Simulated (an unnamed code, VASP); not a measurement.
Two plane-wave programs on AlN

INCAR

```
SYSTEM = AlN
ALGO = Normal
EDIFF = 1E-6
EDIFFG = -0.005
ENCUT = 600
GGA = PE
IBRION = 2
ISIF = 3
ISMEAR = -1
LASPH = .TRUE.
LCHARG = .FALSE.
LREAL = .FALSE.
LWAVE = .FALSE.
NELM = 60
NSW = 100
PREC = Accurate
SIGMA = 0.03
```

KPOINTS

```
k-points
0
G
  14 14 14
  0 0 0
```

Contents of POSCAR:

```
AlN
1.0
    0.0000000000      2.2322827293      2.2322827293
    2.2322827293      0.0000000000      2.2322827293
    2.2322827293      2.2322827293      0.0000000000
Al N
1 1
Direct
    0.0000000000      0.0000000000      0.0000000000
    0.5000000000      0.5000000000      0.5000000000
```

Input for the unnamed code:

```yaml
crystal:
  lattice:
    - [0.0, 2.2322827293, 2.2322827293]
    - [2.2322827293, 0.0, 2.2322827293]
    - [2.2322827293, 2.2322827293, 0.0]
  atoms:
    - { symbol: Al, position: [0.0, 0.0, 0.0] }
    - { symbol: "N", position: [0.5, 0.5, 0.5] }
kpoints:
  mp_grid: { grid: [14, 14, 14] }
scf:
  occupations: { method: fermi_dirac, width: 0.03 }
hamiltonian:
  xc: pbe
  pseudopotentials: { kind: paw }
output:
  forces: true
  stress: true
relax:
  f_tol: 0.005
  max_steps: 80
  cell: {}
```

Alike in both runs: task relaxation of cell and atoms; functional PBE; k mesh 14 × 14 × 14; occupations fermi-dirac, width 0.03 eV; no spin polarisation.

```csv
,VASP,unnamed code
version,VASP 6.6.1,unnamed code
potentials or method,"VASP PAW PBE potentials, release 64 (Al, N)","PAW with the unnamed code's default frozen-core files, scalar-relativistic"
plane-wave cutoff (eV),600,420
valence electrons in the cell,8,8
```

```csv
,VASP,unnamed code,unnamed code less VASP
relaxed volume (Å³/atom),8.42,8.43,+0.013
relaxed cell length with the largest relative difference (Å),2.877,2.878,+0.0015
energy change over the relaxation (meV/atom),-426,-420,+6.1
```

Caveats: the volume moved by over 15 % (VASP). A k mesh can miss the band edges.

Time and hardware:

- unnamed code: 9.8 s of wall time on 1 thread (processor not recorded), started by `dft run input.yaml --threads 1 --pin off --max-ram 2048MiB --backend cpu --events-out ev --progress --plain --runs-dir out`.

Each time is that of a single run on a shared host, so it is rough. The unnamed code's time covers its whole relaxation, of 8 steps. The unnamed code was a development build.
